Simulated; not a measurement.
The cell is SrTe (CsCl type); cell and atoms were relaxed with r2SCAN. The symmetry is Pm-3m (No. 221, cubic); conventional cell a = 4.079 Å, 33.93 Å³ an atom. Sr has 8 Te at 3.53 Å; Te has 8 Sr at 3.53 Å.

5 runs of a plane-wave code on this cell differ in the functional (and in the settings that go with it). Levels are in eV from each run's valence top; v1 is the last filled band, c1 the first empty one.

Run A, mean stress -3.0 GPa (compression positive):
```tsv
point	v4	v3	v2	v1	c1	c2
Γ	-11.15	-0.72	-0.72	-0.72	0.82	0.82
X	-10.47	-4.32	-0.96	-0.96	1.71	4.04
M	-10.29	-2.96	-2.96	0.00	0.34	2.77
```

Run B, mean stress -0.1 GPa (compression positive):
```tsv
point	v4	v3	v2	v1	c1	c2
Γ	-12.11	-0.81	-0.81	-0.81	1.59	1.59
X	-11.32	-4.67	-1.01	-1.01	2.69	4.92
M	-11.11	-3.29	-3.29	0.00	1.08	3.70
```

Run C, mean stress 0.0 GPa (compression positive):
```tsv
point	v4	v3	v2	v1	c1	c2
Γ	-11.41	-0.74	-0.74	-0.74	1.31	1.31
X	-10.69	-4.32	-0.95	-0.95	2.29	4.83
M	-10.48	-3.06	-3.06	0.00	0.91	3.43
```

Run D, mean stress -0.1 GPa (compression positive):
```tsv
point	v4	v3	v2	v1	c1	c2
Γ	-12.20	-0.83	-0.83	-0.83	2.25	2.25
X	-11.41	-4.78	-1.04	-1.04	3.38	5.59
M	-11.19	-3.35	-3.35	0.00	1.73	4.37
```

Run E, mean stress +4.6 GPa (compression positive):
```tsv
point	v4	v3	v2	v1	c1	c2
Γ	-15.29	-1.07	-1.07	-1.07	6.91	6.91
X	-14.20	-5.82	-1.18	-1.18	8.56	10.65
M	-13.93	-4.20	-4.20	0.00	6.23	9.49
```

Question: Match the runs to LDA, r2SCAN, HSE06, PBE0, Hartree-Fock.

Answer: A is LDA, B is HSE06, C is r2SCAN, D is PBE0, E is Hartree-Fock. In order of the gap: LDA 0.34, r2SCAN 0.91, HSE06 1.08, PBE0 1.73, Hartree-Fock 6.23 eV.

No spin polarisation and no zero-point or thermal motion; the cell was built from a prototype and may be hypothetical.

No spin-orbit coupling is included; it can move band edges with weight on the heavy atoms by tenths of an eV.

The stress of a hybrid is loosely converged in these runs.

The meshes of the hybrids are coarse, so their gaps aren't converged to the digits shown.

Time and hardware: 8 timed runs behind this (inputs of 2 atoms) needed 1.1 to 31 s of wall time each (median 4.6 s), on 2 threads of Arm Neoverse V1. Of these: LDA single point, 1.1 s; PBE band structure, 1.9 s; r2SCAN single point, 2.5 s; r2SCAN relaxation, 5.1 s; PBE0 single point, 26 s; HSE06 single point, 27 s. Launch command: `dft run input.yaml --threads 2 --pin off --max-ram 2211MiB --backend cpu --events-out ev --progress --plain --runs-dir out`. Each time covers all that its run computed. The hosts were shared with other jobs. The program was a development build.
